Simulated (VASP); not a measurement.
# InSe with PBEsol + D3(BJ): from relaxation to properties, part 3 of 6

Aim: relax InSe, then compute properties on the relaxed cell. The start is a cell from a database of measured crystal structures.

VASP 6.6.1, plane waves and PAW; the level of theory is named at each step.

So far, gap on the k-mesh (eV): 0.321 in steps 2, 3 and 4. The relaxed cell has a = 3.963, c = 24.166 Å (conventional setting).

The database entry behind the starting cell differs from later determinations by our own check (c about 1.5 % long), so it need not match the best structure at ambient conditions.

## Step 5: Band structure (PBEsol + D3(BJ))

Level of this step: PBEsol with D3(BJ); plane waves and PAW (In_d, Se) (VASP).

The mesh alone shows little of the dispersion and can miss band extrema, so KPOINTS_OPT adds a path through the symmetry points after the self-consistent cycle.

File INCAR:

```
SYSTEM = InSe
PREC = Accurate
ENCUT = 400
EDIFF = 1E-06
NELM = 100
ISMEAR = 0
SIGMA = 0.05
LREAL = .FALSE.
ALGO = Normal
GGA = PS
IVDW = 12
NBANDS = 33
LORBIT = 11
LWAVE = .FALSE.
LCHARG = .FALSE.
KPAR = 4
```

File POSCAR:

```
InSe
1.0
   -3.9625360591      0.0000000000      0.0000000000
    1.9812680296     -3.4316568907      0.0000000000
    1.9812680296      1.1438856303      8.0552042999
In Se
2 2
Direct
    0.9976821960      0.9988410980      0.9965232940
    0.2251019856      0.1125509928      0.3376529784
    0.2242133722      0.6121066861      0.8363200583
    0.6650024462      0.8325012231      0.4975036693
```

File KPOINTS:

```
Automatic mesh
0
Gamma
6 6 6
0 0 0
```

File KPOINTS_OPT:

```
Line mode
16
Line-mode
Reciprocal
  0.00000000   0.00000000   0.00000000 GAMMA
  0.00000000  -0.50000000   0.00000000 L

  0.00000000  -0.50000000   0.00000000 L
 -0.36022086  -0.31988957   0.18011043 B1

 -0.31988957  -0.31988957  -0.18011043 B
  0.00000000   0.00000000  -0.50000000 Z

  0.00000000   0.00000000  -0.50000000 Z
  0.00000000   0.00000000   0.00000000 GAMMA

  0.00000000   0.00000000   0.00000000 GAMMA
 -0.34005521  -0.34005521   0.34005521 X

 -0.34005521  -0.31988957   0.00000000 Q
 -0.50000000   0.00000000   0.00000000 F

 -0.50000000   0.00000000   0.00000000 F
 -0.47983436   0.00000000  -0.18011043 P1

 -0.47983436   0.00000000  -0.18011043 P1
  0.00000000   0.00000000  -0.50000000 Z

  0.00000000  -0.50000000   0.00000000 L
  0.00000000  -0.47983436  -0.34005521 P
```

PAW data sets: In_d and Se (PBE family, release 64).

Started as:

```console
mpirun -np 4 vasp_std
```

Log:

```text
[... set-up lines as in an earlier step ...]
 entering main loop
       N       E                     dE             d eps       ncg     rms          rms(c)
DAV:   1     0.320362053066E+03    0.32036E+03   -0.14291E+04  2112   0.108E+03
DAV:   2     0.211867800342E+02   -0.29918E+03   -0.28476E+03  2184   0.312E+02
DAV:   3    -0.144018115600E+02   -0.35589E+02   -0.34911E+02  2572   0.117E+02
DAV:   4    -0.159376526233E+02   -0.15358E+01   -0.15319E+01  2472   0.255E+01
DAV:   5    -0.160083078301E+02   -0.70655E-01   -0.70644E-01  3303   0.506E+00    0.681E+00
DAV:   6    -0.155855290620E+02    0.42278E+00   -0.65231E-01  3028   0.127E+01    0.413E+00
DAV:   7    -0.155501168120E+02    0.35412E-01   -0.27069E-01  3047   0.354E+00    0.111E+00
DAV:   8    -0.155470569643E+02    0.30598E-02   -0.25463E-02  3197   0.146E+00    0.551E-01
DAV:   9    -0.155470269377E+02    0.30027E-04   -0.39601E-03  2581   0.373E-01    0.140E-01
DAV:  10    -0.155470490192E+02   -0.22082E-04   -0.23443E-04  2887   0.101E-01    0.693E-02
DAV:  11    -0.155470942085E+02   -0.45189E-04   -0.79981E-05  2740   0.686E-02    0.189E-02
DAV:  12    -0.155470898783E+02    0.43302E-05   -0.12985E-05  3230   0.363E-02    0.142E-02
DAV:  13    -0.155470916904E+02   -0.18121E-05   -0.29029E-06  2081   0.697E-03    0.610E-03
DAV:  14    -0.155470919506E+02   -0.26017E-06   -0.72800E-07  1903   0.951E-03
   1 F= -.16784454E+02 E0= -.16784454E+02  d E =-.889369E-08
 Start KPOINTS_OPT (optional k-point list driver)
k-point batch [1-32\144]
       N       E                     dE             ncg
DAV:   1     0.388637968192E+04   -0.21543E+05     2120
DAV:   2    -0.561893694260E+04   -0.95053E+04     2168
DAV:   3    -0.675917871388E+04   -0.11402E+04     2601
DAV:   4    -0.680765884522E+04   -0.48480E+02     2502
DAV:   5    -0.680995158166E+04   -0.22927E+01     3432
DAV:   6    -0.680997312951E+04   -0.21548E-01     2542
DAV:   7    -0.680997427423E+04   -0.11447E-02     3272
DAV:   8    -0.680997429548E+04   -0.21246E-04     2527
DAV:   9    -0.680997429620E+04   -0.72644E-06     1808
[...]
k-point batch [129-144\144]
       N       E                     dE             ncg
DAV:   1     0.106338224087E+05   -0.14490E+05     1056
DAV:   2     0.597277062439E+04   -0.46611E+04     1072
DAV:   3     0.540941571337E+04   -0.56335E+03     1286
DAV:   4     0.538596876843E+04   -0.23447E+02     1312
DAV:   5     0.538485560372E+04   -0.11132E+01     1696
DAV:   6     0.538484407878E+04   -0.11525E-01     1320
DAV:   7     0.538484350190E+04   -0.57688E-03     1616
DAV:   8     0.538484349099E+04   -0.10913E-04     1344
DAV:   9     0.538484349063E+04   -0.36020E-06      896
```

Wall time 1.8 min (4 MPI ranks of AMD EPYC 7R43, shared host); peak memory 1 GiB; 7.2 min of CPU time.

OUTCAR, selected parts (step 5):

```text
   k-points           NKPTS =     32   k-points in BZ     NKDIM =     32   number of bands    NBANDS=     33

   NELECT =      38.0000    total number of electrons

 E-fermi :   4.8636

 k-point     1 :       0.0000    0.0000    0.0000
  band No.  band energies     occupation
    ...
     15       2.8401      2.00000
     16       3.2281      2.00000
     17       3.2281      2.00000
     18       3.4706      2.00000
     19       3.4706      2.00000
     20       6.6236      0.00000
     21       6.7656      0.00000
     22       8.9888      0.00000
     23       8.9888      0.00000
     24       9.5724      0.00000
    ...

 Edisp (eV)   -1.23736

  Total       0.02054     0.02054     0.00667    -0.00000     0.00000     0.00000
  in kB       0.30037     0.30037     0.09757    -0.00000     0.00000     0.00000
  external pressure =        0.23 kB  Pullay stress =        0.00 kB

 POSITION                                       TOTAL-FORCE (eV/Angst)
 -----------------------------------------------------------------------------------
      0.00000     -2.28777      8.02720        -0.000000     -0.000000     -0.000688
      0.00000      0.00000      2.71986        -0.000000     -0.000000     -0.001132
      1.98127     -1.14389      6.73673        -0.000000     -0.000000     -0.002201
      0.00000     -2.28777      4.00749         0.000000      0.000000      0.004020
 -----------------------------------------------------------------------------------
    total drift:                                0.000020      0.000012     -0.000393

  FREE ENERGIE OF THE ION-ELECTRON SYSTEM (eV)
  ---------------------------------------------------
  free  energy   TOTEN  =       -16.7844536572 eV

  energy  without entropy=      -16.7844536483  energy(sigma->0) =      -16.78445365

[... 10 parts as in an earlier step ...]

[... 6 further parts left out ...]
```

Spin-orbit coupling is off here; with elements this heavy it splits and shifts levels by tenths of an eV or more. The cell is typed on its shortest vectors, so the axes of tensors and the coordinates of k-points follow the printed cell and not the standard setting.

Numbers from this step:

```yaml
bands: 33
pressure: 0.02328 GPa
least_gap_on_mesh_and_path: 0.3158 eV
least_direct_gap_on_mesh_and_path: 0.3207 eV
valence_top_at_k: -0.02133, -0.02133, -0.4787
least_direct_gap_at_k: 0, 0, -0.5
```

Electronic bands along the path, in eV, zero at the valence-band top; v1 is the highest filled band, c1 the lowest empty one:

```
          point     v4     v3     v2     v1    c1    c2    c3    c4
              Γ  -1.48  -1.48  -1.24  -1.24  1.92  2.06  4.28  4.28
0.47 of the way  -2.06  -1.99  -1.73  -1.15  1.96  2.17  3.90  4.15
              L  -2.73  -2.59  -2.27  -1.78  0.89  2.00  3.58  3.94
0.47 of the way  -3.58  -3.15  -2.38  -1.58  1.65  2.33  3.22  4.21
             B1  -3.92  -2.77  -2.45  -1.89  1.39  2.45  3.15  4.31
      jump to B  -3.92  -2.77  -2.45  -1.89  1.39  2.45  3.15  4.31
0.47 of the way  -3.08  -2.78  -2.28  -0.91  2.33  2.57  4.04  4.26
              Z  -1.55  -1.15  -1.15   0.00  0.32  2.15  4.14  4.14
0.47 of the way  -1.52  -1.19  -1.19  -1.00  1.22  2.15  4.20  4.20
              Γ  -1.48  -1.48  -1.24  -1.24  1.92  2.06  4.28  4.28
0.47 of the way  -2.47  -2.36  -1.71  -1.13  2.05  2.41  3.47  4.38
              X  -3.94  -2.83  -2.42  -1.85  1.48  2.25  3.27  4.25
      jump to Q  -3.94  -2.83  -2.42  -1.85  1.48  2.25  3.27  4.25
0.53 of the way  -2.99  -2.89  -2.62  -1.71  1.41  1.95  3.48  3.93
              F  -2.95  -2.76  -2.05  -1.63  0.91  1.97  3.11  3.33
0.47 of the way  -2.92  -2.76  -2.06  -1.69  0.99  1.90  3.11  3.41
             P1  -2.84  -2.73  -2.09  -1.86  1.23  1.72  3.17  3.62
0.47 of the way  -3.14  -2.25  -1.67  -0.79  1.98  2.37  3.73  4.23
              Z  -1.55  -1.15  -1.15   0.00  0.32  2.15  4.14  4.14
      jump to L  -2.73  -2.59  -2.27  -1.78  0.89  2.00  3.58  3.94
0.47 of the way  -2.68  -2.65  -2.21  -1.90  1.10  1.80  3.44  3.92
              P  -2.84  -2.73  -2.09  -1.86  1.23  1.72  3.17  3.62
```

Of the projections kept (In, Se), the largest for each band there; the rest of the weight can lie on other orbitals:

```
point       v4       v3       v2       v1       c1       c2       c3       c4
    Γ  Se 0.87  Se 0.87  Se 0.84  Se 0.84  Se 0.59  In 0.61  In 0.83  In 0.83
    L  Se 0.66  Se 0.80  Se 0.74  Se 0.61  In 0.56  In 0.54  In 0.62  In 0.66
   B1  Se 0.71  Se 0.69  Se 0.73  In 0.53  In 0.58  In 0.58  Se 0.53  Se 0.52
    B  Se 0.71  Se 0.69  Se 0.73  In 0.53  In 0.58  In 0.58  Se 0.53  Se 0.52
    Z  Se 0.86  Se 0.86  Se 0.86  Se 0.71  Se 0.51  In 0.55  In 0.83  In 0.83
    Γ  Se 0.87  Se 0.87  Se 0.84  Se 0.84  Se 0.59  In 0.61  In 0.83  In 0.83
```

The path finds the gap of the mesh within 0.02 eV, so the mesh comes close to both band edges.

## Step 6: Density of states (PBEsol + D3(BJ))

A density of states needs more k-points than a total energy; ISMEAR = -5 takes tetrahedra, and LORBIT projects the states on the PAW spheres. The mesh is finer than in the run before.

INCAR, as its differences from that of step 5:

```diff
@@ -5,3 +5,3 @@
 NELM = 100
-ISMEAR = 0
+ISMEAR = -5
 SIGMA = 0.05
@@ -16 +16,2 @@
 KPAR = 4
+NEDOS = 2001
```

POSCAR is that of step 5.

File KPOINTS:

```
Automatic mesh
0
Gamma
9 9 9
0 0 0
```

Started as:

```console
mpirun -np 4 vasp_std
```

Log:

```text
[... set-up lines as in an earlier step ...]
 entering main loop
       N       E                     dE             d eps       ncg     rms          rms(c)
DAV:   1     0.321955519586E+03    0.32196E+03   -0.14247E+04  5650   0.108E+03
DAV:   2     0.222198242233E+02   -0.29974E+03   -0.28473E+03  5818   0.315E+02
DAV:   3    -0.143497016848E+02   -0.36570E+02   -0.35950E+02  6910   0.119E+02
DAV:   4    -0.159385341846E+02   -0.15888E+01   -0.15852E+01  6698   0.258E+01
DAV:   5    -0.160125570716E+02   -0.74023E-01   -0.74012E-01  8923   0.520E+00    0.681E+00
DAV:   6    -0.155921214981E+02    0.42044E+00   -0.64903E-01  8172   0.127E+01    0.413E+00
DAV:   7    -0.155567903383E+02    0.35331E-01   -0.26726E-01  8026   0.353E+00    0.111E+00
DAV:   8    -0.155537415488E+02    0.30488E-02   -0.25241E-02  8583   0.145E+00    0.549E-01
DAV:   9    -0.155537055652E+02    0.35984E-04   -0.39063E-03  6976   0.369E-01    0.139E-01
DAV:  10    -0.155537277832E+02   -0.22218E-04   -0.22994E-04  7530   0.100E-01    0.677E-02
DAV:  11    -0.155537723807E+02   -0.44598E-04   -0.79177E-05  7359   0.676E-02    0.187E-02
DAV:  12    -0.155537682129E+02    0.41678E-05   -0.12525E-05  8753   0.359E-02    0.138E-02
DAV:  13    -0.155537699574E+02   -0.17445E-05   -0.28308E-06  5569   0.685E-03    0.590E-03
DAV:  14    -0.155537701858E+02   -0.22839E-06   -0.68629E-07  5053   0.928E-03
   1 F= -.16791132E+02 E0= -.16791132E+02  d E =0.000000E+00
```

The job ended after 75 s (4 MPI ranks; peak memory 1.2 GiB; 4.9 min of CPU time).

OUTCAR, selected parts (step 6):

```text
   k-points           NKPTS =     85   k-points in BZ     NKDIM =     85   number of bands    NBANDS=     33

   NELECT =      38.0000    total number of electrons

 E-fermi :   4.6454

 k-point     1 :       0.0000    0.0000    0.0000
  band No.  band energies     occupation
    ...
     15       2.8388      2.00000
     16       3.2251      2.00000
     17       3.2251      2.00000
     18       3.4677      2.00000
     19       3.4677      2.00000
     20       6.6222      0.00000
     21       6.7648      0.00000
     22       8.9887      0.00000
     23       8.9887      0.00000
     24       9.5716      0.00000
    ...

 Edisp (eV)   -1.23736

  Total      -0.00616    -0.00616     0.01942     0.00000     0.00000     0.00000
  in kB      -0.09006    -0.09006     0.28405     0.00000     0.00000     0.00000
  external pressure =        0.03 kB  Pullay stress =        0.00 kB

 POSITION                                       TOTAL-FORCE (eV/Angst)
 -----------------------------------------------------------------------------------
      0.00000     -2.28777      8.02720         0.000000      0.000000      0.002503
      0.00000      0.00000      2.71986        -0.000000     -0.000000     -0.003620
      1.98127     -1.14389      6.73673        -0.000000     -0.000000     -0.005982
      0.00000     -2.28777      4.00749         0.000000      0.000000      0.007100
 -----------------------------------------------------------------------------------
    total drift:                                0.000020      0.000012     -0.000405

  FREE ENERGIE OF THE ION-ELECTRON SYSTEM (eV)
  ---------------------------------------------------
  free  energy   TOTEN  =       -16.7911318924 eV

  energy  without entropy=      -16.7911318924  energy(sigma->0) =      -16.79113189

[... 6 parts as in an earlier step ...]

[... 10 further parts left out ...]
```

This step gave:

| Quantity | Value |
| --- | --- |
| irreducible k-points | 85 |
| free energy (TOTEN) | -16.79 eV |
| Fermi energy | 4.645 eV |
| pressure | 0.003464 GPa |
| valence top at k | 0.1111, 0, 0.4444 |
| conduction bottom at k | 0, 0, 0.4444 |
| least direct gap at k | 0, 0, 0.4444 |
| gap on the k-mesh | 0.5377 eV |
| least direct gap on the k-mesh | 0.6262 eV |

The density of states has structure finer than the step of the table below, so its rows give means over 0.5 eV, whole bins alone (the curve runs from -12.0 to 6.58 eV). Peaks (eV: height): total -6.46: 5.26, -6.24: 5.01, -2.17: 4.63, 4.31: 5.88; Se p -3.98: 1.03, -2.17: 1.96, -1.72: 1.74, 2.05: 0.975; In p -1.72: 0.646, 3.71: 0.983, 4.31: 1.37, 5.90: 0.711; In s -6.46: 2.20, -6.24: 1.97, -5.71: 1.07, 2.35: 0.914; Se s -6.24: 0.334, -4.43: 0.0673, 2.05: 0.122, 3.71: 0.124.

States under -12.0 eV and over 6.6 eV are left out. The density of states by energy, zero at the valence-band top; means over each step; values in states/eV/cell:

```
energy (eV)    total    Se p    In p     In s     Se s     Se d
       -7.0   4.2e-5  3.2e-6  1.6e-6   1.4e-5   1.6e-6        0
       -6.5     2.93   0.397  0.0444     1.19    0.105   0.0110
       -6.0     1.53   0.220  0.0516    0.535   0.0869  0.00451
       -5.5     1.71   0.422  0.0768    0.467   0.0334  0.00854
       -5.0    0.729   0.178  0.0256    0.196   0.0362  0.00304
       -4.5    0.826   0.208  0.0148    0.213   0.0504  0.00213
       -4.0     2.25   0.700   0.245    0.109   0.0326  0.00413
       -3.5     2.27   0.778   0.237   0.0787   0.0236  0.00576
       -3.0     2.88    1.06   0.324   0.0783   0.0241  0.00990
       -2.5     3.64    1.48   0.405   0.0658   0.0277   0.0132
       -2.0     4.04    1.74   0.444   0.0640   0.0315   0.0149
       -1.5     3.11    1.20   0.460    0.107   0.0206  0.00900
       -1.0     1.46   0.569   0.222   0.0495  0.00926  0.00355
       -0.5    0.473   0.199  0.0621   0.0157  0.00623   9.4e-4
        0.0   0.0979  0.0427  0.0122  0.00290  0.00198   5.2e-5
        0.5  0.00210  5.1e-4  5.7e-5   4.4e-4   2.4e-4        0
        1.0    0.164  0.0261  0.0124   0.0253  0.00813  0.00261
        1.5     1.78   0.302   0.152    0.222   0.0496   0.0285
        2.0     3.48   0.751   0.231    0.671   0.0903   0.0609
        2.5     2.23   0.461   0.193    0.454   0.0453   0.0492
        3.0    0.666  0.0888   0.109   0.0484   0.0209   0.0159
        3.5     2.70   0.277   0.525   0.0774   0.0696   0.0908
        4.0     3.27   0.370   0.671   0.0978   0.0561    0.131
        4.5     4.46   0.570    1.06    0.125   0.0396    0.184
        5.0     1.05   0.137   0.239   0.0580  0.00942   0.0606
        5.5     1.05  0.0823   0.270   0.0232   0.0174   0.0724
        6.0     2.46   0.162   0.622   0.0219   0.0430    0.176
```

The gap on this mesh is 0.54 eV, over the 0.32 eV of the band run, since this mesh misses a band edge. In the top eV of the valence band the largest shares in the PAW spheres are Se p 41 % and In p 14 %; in the lowest eV of the conduction band, Se p 16 %, In s 14 % and In p 8 %. The rest lies in smaller channels or between the spheres.

(Part 3 of 6 ends here.)

[Lines on the potential files, build, host, timing and source positions are cut from VASP's logs without a mark.]

[Logs are printed without paths, hosts, clocks, repeated set-up lines and the standing remarks that a program may print on its own settings, such as how far it seeks lower states.]

[Hosts, paths, dates, database ids (printed as entryN), source tags and the programs' standing remarks are cut or masked in the printed files.]

[A measured line is paired with the nearest computed mode of its activity, which favours agreement.]

[In band tables of VASP the shares of atoms and orbitals are scaled to a sum of 1 inside the atoms' spheres.]
